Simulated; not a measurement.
The calculation used an electronic-structure code, DFT PBE, scalar-relativistic, plane waves, PAW. Settings: cutoff 420 eV, Γ-centred meshes spaced at most about 0.3 Å⁻¹, and about 0.25 Å⁻¹ or finer for metals (2π included), Gaussian smearing. No spin polarisation.

These are static total energies at zero pressure.

Question: Which of these relaxed structures of Hf₂NbO₂ is the lowest in energy?
A.

Space group P-3m1 (No. 164). a = 3.225 Å, b = 3.225 Å, c = 9.795 Å, α = 90.00°, β = 90.00°, γ = 120.00°
```
atom  site  symmetry       x       y       z
  Hf    2d       3m. 0.6667  0.3333  0.7458
  Nb    1a      -3m. 0.0000  0.0000  0.0000
   O    2d       3m. 0.3333  0.6667  0.6524
```

B.

Space group Immm (No. 71). a = 2.988 Å, b = 4.485 Å, c = 10.065 Å, α = 90.00°, β = 90.00°, γ = 90.00°
```csv
atom,site,symmetry,x,y,z
Hf,4i,mm2,0.0000,0.0000,0.6488
Nb,2a,mmm,0.0000,0.0000,0.0000
O,4j,mm2,0.5000,0.0000,0.8251
```

Answer: A. The other, B, lies 73 meV/atom higher. Counting O atoms around Hf and Nb (those within 1.25 times the shortest such distance or 1.15 times the sum of covalent radii; the shortest distance is added where it is long for a bond): A has Hf 3, Nb 6 from 3.9 Å; B has Hf 4, Nb 4. Both come from invented guesses. The lowest form computed isn't among them: it has space group I4/mmm (No. 139), 13.6 Å³/atom and lies 12 meV/atom below the best shown.

No dispersion correction is applied, so the spacing and binding between layers, chains or molecules are poorly described (P-3m1), and this can change margins and order among such cells. Spin–orbit coupling, which can matter for Hf, is left out. In P-3m1, Immm an odd number of electrons in the primitive cell allows no gap without spin; a larger cell or a magnetic state could open one. A magnetic state wasn't ruled out in cells without spin, among them P-3m1, Immm. Cells relaxed within their symmetry can be saddle points. Some structure types and database cells were kept out of the candidates from the start, so a known form may be missing.
